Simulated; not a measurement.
**What a trial cell of BaP3 relaxes into**

Theory: DFT PBE, scalar-relativistic, plane waves, PAW. Cutoff 420 eV, Γ-centred k mesh, Gaussian smearing, no spin polarisation in the final step.

The start puts BaP3 on the Cu3Au (L1_2) structure type (Pm-3m, No. 221), with Ba in place of Au, P in place of Cu, at a guessed volume.

```
Ba P
1.0
     4.63968    0.00000    0.00000
     0.00000    4.63968    0.00000
     0.00000    0.00000    4.63968
Ba P
1 3
Cartesian
  0.0000 0.0000 0.0000
  0.0000 2.3198 2.3198
  2.3198 0.0000 2.3198
  2.3198 2.3198 0.0000
```

Cell and atoms relax at zero pressure; the relaxation can't lower the symmetry of the start. After a coarse first stage the cell is made exact in the group found at 0.06 Å.

Energies over the elements count from the elements' standard structures at the same level, with no empirical corrections.

Problem. Which crystal results?

Solution. It keeps Pm-3m (No. 221). The result has the Cu3Au (L1_2) structure. Conventional cell: a = 4.431 Å. Around Ba lie 12 P at 3.13 Å; P has 4 Ba at 3.13 Å and 8 P at 3.13 Å.

```
Ba P
1.0
     4.43061    0.00000    0.00000
     0.00000    4.43061    0.00000
     0.00000    0.00000    4.43061
Ba P
1 3
Direct
  0.00000 0.00000 0.00000
  0.00000 0.50000 0.50000
  0.50000 0.00000 0.50000
  0.50000 0.50000 0.00000
```

Problem. What are its volume, energy, density and gap?

Solution. The volume per atom is 21.74 Å³. The density is 4.40 g/cm³ and the energy over the elements is 0.13 eV/atom. The gap on the 10×10×10 mesh is 0 eV (a metal).

The final run used a 10×10×10 mesh on its 4-atom cell and 0.10 eV smearing. For metals, differences of a few meV/atom aren't resolved. Symmetry constrained the relaxation, so the result can be a saddle point.

Cost: 3 runs of about 0.51 core-minutes in all, on Arm Neoverse V1 (shared hosts).